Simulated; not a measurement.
## SeO2 — ¹⁷O NMR of the central transition

Cell: a structure deposited in the COD, ions relaxed with PBE at fixed cell.

Space group Pmc2_1 (No. 26); a = 5.0710, b = 4.4832, c = 14.9672 Å.

```
site  Wyckoff  site symmetry       x       y       z
 Se1       2b            m..  0.5000  0.0392  0.0036
 Se3       2b            m..  0.5000  0.5108  0.2516
 Se5       2a            m..  0.0000  0.0982  0.6906
 Se7       2a            m..  0.0000  0.3415  0.4387
  O9       2b            m..  0.5000  0.5999  0.4853
 O11       4c              1  0.2499  0.6182  0.1705
 O15       2a            m..  0.0000  0.4748  0.3362
 O17       2a            m..  0.0000  0.0390  0.0886
 O19       4c              1  0.2510  0.0581  0.4202
 O23       2b            m..  0.5000  0.1532  0.2275
```

One atom of each set is listed.

The numbers come from a DFT calculation (r2SCAN, plane waves and PAW, scalar-relativistic, 500 eV cutoff, Γ-centred 5×5×2 k-points, Fermi–Dirac smearing 0.02 eV).

¹⁷O has I = 5/2 and Q = -25.58 mb (Pyykkö 2018); at 21.1 T its Larmor frequency is ν₀ = 121.8 MHz. Only the quadrupole interaction is simulated: positions count from each site's isotropic chemical shift, and J coupling is left out, as are shift anisotropy and dipolar coupling, which fast spinning averages.

**Question.** What does the ¹⁷O spectrum (fast magic-angle spinning) show for each site?

**Answer.** 

```tsv
site	first shell	C_Q (MHz)	η	P_Q (MHz)	δ_QIS (ppm)	breadth (kHz)
O9	1 Se at 1.64 Å	-8.80	0.30	8.93	-32.2	9.00
O11	2 Se at 1.82 Å, angle 124°	-9.27	0.99	10.7	-46.0	12.3
O15	1 Se at 1.65 Å	-8.87	0.32	9.02	-32.9	9.21
O17	1 Se at 1.65 Å	-8.93	0.25	9.02	-32.9	9.12
O19	2 Se at 1.82–1.83 Å, angle 123°	9.19	1.00	10.6	-45.4	12.1
O23	1 Se at 1.64 Å	-8.98	0.29	9.11	-33.5	9.36
```

δ_QIS = −(ν_Q²/30ν₀²)[I(I+1) − 3/4](1 + η²/3) × 10⁶ ppm with ν_Q = 3|C_Q|/[2I(2I−1)]; it falls as 1/B₀² in ppm, and the breadth as 1/B₀ in kHz.

The broadest static pattern spans 42 kHz. The table holds for spinning faster than that; slower spinning leaves sidebands.

At O9, O15, O17 and O23 V_zz points along its bond to Se (within 2°) in each case.

The largest force is 0.9 eV/Å, so the atoms aren't at the calculated equilibrium and relaxing them would move these values. The database entry as given showed forces above 3 eV/Å or a pressure above 30 GPa, though relaxing it moves no atom far.

Cost: the run behind this (24 atoms in its input) took 4.7 min of wall time on one thread of Arm Neoverse V2. Launch command: `dft run input.yaml --threads 1 --pin off --max-ram 3072MiB --backend cpu --events-out ev --progress --plain --runs-dir out`. The host was shared with other jobs. The program was a development build.
